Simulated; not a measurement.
Level of theory: DFT PBE, scalar-relativistic, plane waves, PAW. All cells share a 420 eV cutoff and Γ-centred k meshes spaced about 0.3 Å⁻¹ or finer (0.25 for metals, 2π included). No spin polarisation.

Temperature and zero-point effects are left out.

Two relaxed structures of NbWS5:

A.

```yaml
crystal:
  lattice:
    - [5.99822, 0.00000, 0.00000]
    - [0.00000, 3.20797, 0.00000]
    - [-2.96539, 0.00000, 16.92019]
  atoms:
    - { symbol: Nb, position: [0.46694, 0.50000, 0.75084] }
    - { symbol: Nb, position: [0.96688, 0.00000, 0.75067] }
    - { symbol: W, position: [0.08354, 0.00000, 0.36081] }
    - { symbol: W, position: [0.97186, 0.50000, 0.13807] }
    - { symbol: S, position: [0.74860, 0.50000, 0.65821] }
    - { symbol: S, position: [0.84032, 0.50000, 0.84317] }
    - { symbol: S, position: [0.24896, 0.00000, 0.65831] }
    - { symbol: S, position: [0.34015, 0.00000, 0.84328] }
    - { symbol: S, position: [0.79333, 0.50000, 0.37476] }
    - { symbol: S, position: [0.30802, 0.50000, 0.44306] }
    - { symbol: S, position: [0.23373, 0.50000, 0.27344] }
    - { symbol: S, position: [0.26202, 0.00000, 0.12408] }
    - { symbol: S, position: [0.74716, 0.00000, 0.05587] }
    - { symbol: S, position: [0.82169, 0.00000, 0.22544] }
```

B.

```yaml
crystal:
  lattice:
    - [3.27978, 0.00000, 0.00000]
    - [0.00000, 17.64277, 0.00000]
    - [0.00000, 0.00000, 5.32129]
  atoms:
    - { symbol: Nb, position: [0.50000, 0.92287, 0.23408] }
    - { symbol: Nb, position: [0.00000, 0.07713, 0.73408] }
    - { symbol: W, position: [0.50000, 0.50001, 0.52133] }
    - { symbol: W, position: [0.00000, 0.49999, 0.02133] }
    - { symbol: S, position: [0.50000, 0.41075, 0.18372] }
    - { symbol: S, position: [0.50000, 0.58924, 0.18369] }
    - { symbol: S, position: [0.00000, 0.41076, 0.68369] }
    - { symbol: S, position: [0.00000, 0.58925, 0.68372] }
    - { symbol: S, position: [0.00000, 0.83089, 0.03986] }
    - { symbol: S, position: [0.00000, 0.83093, 0.42836] }
    - { symbol: S, position: [0.00000, 0.03068, 0.23440] }
    - { symbol: S, position: [0.50000, 0.16907, 0.92836] }
    - { symbol: S, position: [0.50000, 0.16911, 0.53986] }
    - { symbol: S, position: [0.50000, 0.96932, 0.73440] }
```

Question: Which would you expect to be lower, and how large is the difference?

Answer: B is lower, by 138 meV/atom. A has space group Pm (No. 6), 23.3 Å³/atom and no gap on its mesh; B has space group Pmn2_1 (No. 31), 22.0 Å³/atom and no gap. Counting S atoms around Nb and W (those within 1.25 times the shortest such distance or 1.15 times the sum of covalent radii; a plus sign parts nearer from farther groups), A has Nb 6, W 7 and B has Nb 6+2, W 6. B holds S–S pairs (shortest 2.07 Å); in A the shortest S–S distance is 2.87 Å. Both come from trial cells of a structure search.

No dispersion correction is applied, so the spacing and binding between layers, chains or molecules are poorly described (Pm, Pmn2_1), and this can change margins and order among such cells. These runs have no spin–orbit coupling, which can matter for W. With atoms moved at random, B came back. A had no clear such test and can be a saddle point.

Of two of the runs behind this (PBE cell relaxation; inputs of 14 atoms), the shorter needed 11 min of wall time and the longer 19 min, on one thread of Intel Xeon 6975P-C (Granite Rapids). Launch command: `dft run input.yaml --threads 1 --pin off --max-ram 2560MiB --backend cpu --events-out ev --progress --plain --runs-dir out`. The hosts were shared, and the program was a development build.
